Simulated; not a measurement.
Level of theory: DFT PBE, scalar-relativistic, plane waves, PAW. Settings: cutoff 420 eV, Γ-centred meshes spaced at most about 0.3 Å⁻¹, and about 0.25 Å⁻¹ or finer for metals (2π included), Gaussian smearing. No spin polarisation.

Temperature and zero-point effects are left out.

Problem. Order these relaxed structures of ZrIn₂S₂ by energy, lowest first, with the energy over the lowest of them.
A.

```cif
data_structure
_symmetry_space_group_name_H-M 'P4/mmm'
_symmetry_Int_Tables_number 123
_cell_length_a 4.9419
_cell_length_b 4.9419
_cell_length_c 9.0219
_cell_angle_alpha 90.000
_cell_angle_beta 90.000
_cell_angle_gamma 90.000
_cell_volume 220.34
loop_
_atom_site_label
_atom_site_type_symbol
_atom_site_symmetry_multiplicity
_atom_site_Wyckoff_symbol
_atom_site_fract_x
_atom_site_fract_y
_atom_site_fract_z
_atom_site_occupancy
Zr1 Zr 1 c 0.50000 0.50000 0.00000 1
In1 In 2 h 0.50000 0.50000 0.33139 1
S1 S 2 f 0.50000 0.00000 0.00000 1
```

B.

```cif
data_structure
_symmetry_space_group_name_H-M 'Cmmm'
_symmetry_Int_Tables_number 65
_cell_length_a 3.2871
_cell_length_b 20.6209
_cell_length_c 3.2856
_cell_angle_alpha 90.000
_cell_angle_beta 90.000
_cell_angle_gamma 90.000
_cell_volume 222.71
loop_
_atom_site_label
_atom_site_type_symbol
_atom_site_symmetry_multiplicity
_atom_site_Wyckoff_symbol
_atom_site_fract_x
_atom_site_fract_y
_atom_site_fract_z
_atom_site_occupancy
Zr1 Zr 2 a 0.00000 0.00000 0.00000 1
In1 In 4 i 0.50000 0.32478 0.00000 1
S1 S 4 j 0.50000 0.07020 0.50000 1
```

C.

```cif
data_structure
_symmetry_space_group_name_H-M 'P-3m1'
_symmetry_Int_Tables_number 164
_cell_length_a 3.5478
_cell_length_b 3.5478
_cell_length_c 11.2050
_cell_angle_alpha 90.000
_cell_angle_beta 90.000
_cell_angle_gamma 120.000
_cell_volume 122.14
loop_
_atom_site_label
_atom_site_type_symbol
_atom_site_symmetry_multiplicity
_atom_site_Wyckoff_symbol
_atom_site_fract_x
_atom_site_fract_y
_atom_site_fract_z
_atom_site_occupancy
Zr1 Zr 1 a 0.00000 0.00000 0.00000 1
In1 In 2 d 0.33333 0.66667 0.37632 1
S1 S 2 d 0.33333 0.66667 0.86030 1
```

Solution. C (0 meV/atom), B (105 meV/atom), A (668 meV/atom). Forms: C P-3m1; B Cmmm; A P4/mmm. Counting S atoms around In and Zr (those within 1.25 times the shortest such distance or 1.15 times the sum of covalent radii, 1.27 where that leaves under three; the shortest distance is added where it exceeds 1.18 times the sum of covalent radii): C has Zr 6, In 3 from 3.4 Å; B has Zr 8, In 4 from 3.2 Å; A has Zr 4, In 4 from 3.9 Å. All come from invented guesses.

Cells relaxed within their symmetry can be saddle points. Some structure types and database cells were kept out of the candidates from the start, so a known form may be missing.
